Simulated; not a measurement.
## LaH2 (fluorite structure)

The computed numbers are results of PBEsol, scalar-relativistic (no spin polarisation) in a plane-wave PAW code at 420 eV, Γ-centred 10×10×10 mesh, 0.05 eV Gaussian smearing. The datasets are the program's generated set soft_2.

```
CELL_PARAMETERS angstrom
0.00000 2.79773 2.79773
2.79773 0.00000 2.79773
2.79773 2.79773 0.00000
ATOMIC_POSITIONS crystal
La 0.00000 0.00000 0.00000
H 0.25000 0.25000 0.25000
H 0.75000 0.75000 0.75000
```

The start was a prototype's sites filled with these elements; the Crystallography Open Database holds the compound in this structure.

Cell and atoms are those of this level's equilibrium.

The cell has space group Fm-3m (read at 0.01 Å). In it the stress is -0.03, -0.03, -0.03, 0.00, 0.00, 0.00 GPa and the largest force component 0.000 eV/Å. Each change below starts from this cell, without further relaxation. Stress is in GPa, positive in compression, in the order xx, yy, zz, yz, xz, xy; energies are counted from the cell above and are free energies with the smearing's entropy, which match forces and stress in a metal.

One atom was moved along a Cartesian axis, and these forces appeared. Which atom, and about how far?
```
atom  Fx (eV/Å)      Fy     Fz
 La1      0.000   0.306  0.000
  H2      0.000  -0.357  0.000
  H3      0.000   0.051  0.000
```

Atom 2 (H) is moved by 0.12 Å along y; the energy changes by 21.5 meV per cell.

A single strain component, atoms carried along, gave the stress 1.82, 1.12, 1.12, 0.00, 0.00, 0.00. Which component, and about how large?

An engineering strain of -2 % in xx; the energy changes by 4.9 meV per cell.

Spin–orbit coupling, which matters for such heavy elements, is left out. The cell is a metal with an odd number of electrons, and spin polarisation wasn't tried.

Timing: 3 timed runs behind this (PBEsol single point; inputs of 3 atoms) took 1.7 to 3.8 s of wall time each, on 4 threads (processor not recorded). The program was a development build.
